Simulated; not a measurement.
**How well defined is a computed U? La$_{3}$In by linear response**

```yaml
crystal:
  lattice:
    - [5.08540, 0.00000, 0.00000]
    - [0.00000, 5.08540, 0.00000]
    - [0.00000, 0.00000, 5.08540]
  atoms:
    - { symbol: La, position: [0.00000, 0.50000, 0.50000] }
    - { symbol: La, position: [0.50000, 0.50000, 0.00000] }
    - { symbol: La, position: [0.50000, 0.00000, 0.50000] }
    - { symbol: In, position: [0.00000, 0.00000, 0.00000] }
```

Plane waves and PAW, scalar-relativistic (no spin–orbit coupling), 6×6×6 k-mesh, space group Pm-3m; spin: none. U acts on the La 4f shell and is computed by perturbation theory on the q mesh given, once or until it repeats.

Task: What U results, and how much does the protocol matter?

Result: 
```json
{"functional": "PBE", "mode": "one shot", "start": "U = 0", "q mesh": "2×2×2", "projectors": "all electron orthogonalised atomic", "cutoff (eV)": "420", "U (eV)": "La 4f: 3.30", "occupation in the last response cycle": "0.13", "gap with U": "zero (metallic on this mesh)"}
{"functional": "PBE", "mode": "self-consistent", "start": "U = 0", "q mesh": "2×2×2", "projectors": "all electron orthogonalised atomic", "cutoff (eV)": "420", "U (eV)": "La 4f: 2.55", "occupation in the last response cycle": "0.07", "gap with U": "zero (metallic on this mesh)"}
{"functional": "PBE", "mode": "one shot", "start": "U = 0", "q mesh": "3×3×3", "projectors": "all electron orthogonalised atomic", "cutoff (eV)": "420", "U (eV)": "La 4f: 3.40", "occupation in the last response cycle": "0.13", "gap with U": "zero (metallic on this mesh)"}
{"functional": "PBE", "mode": "one shot", "start": "U = 0", "q mesh": "2×2×2", "projectors": "all electron atomic", "cutoff (eV)": "420", "U (eV)": "La 4f: 2.20", "occupation in the last response cycle": "0.21", "gap with U": "zero (metallic on this mesh)"}
```

U is the difference of the inverse responses of the shell's occupation to a shift of its level, χ0⁻¹ − χ⁻¹. For the run that gives 2.20 eV: 1/(-0.149) − 1/(-0.1124) = -6.71 + 8.90 = 2.19 eV (rounding, and the run's inverting the responses of all sites together, shift the last digit). χ0 is the response at fixed potentials; the self-consistent χ is smaller in size, because the electrons' repulsion opposes the change. With all else alike, changing the q mesh from 2×2×2 to 3×3×3 moves U by +0.10 eV; changing the projectors from all electron orthogonalised atomic to all electron atomic moves U by -1.10 eV; changing the mode from one shot to self-consistent moves U by -0.75 eV. The values for La 4f spread over 1.2 eV, so a U holds for its own projectors and protocol alone. Of 5 runs of this kind 1 is left out: 1 didn't converge.

Caveats: U still moves with the q mesh, and no finer one shows it settled; a nearly full, half-full or empty shell responds weakly, so its U is sensitive; a shell that carries U holds about half an electron or less, so its U is sensitive to the projectors and mainly moves empty levels; filled bands differ between k-points.

Time and hardware: 4 timed runs behind this (inputs of 4 atoms) took 80 s to 6.7 min of wall time each, on 4 threads of Arm Neoverse V2. Launch command: `dft run input.yaml --threads 4 --pin off --max-ram 6144MiB --backend cpu --events-out ev --progress --plain --runs-dir out`. The hosts were shared with other jobs. The program was a development build.
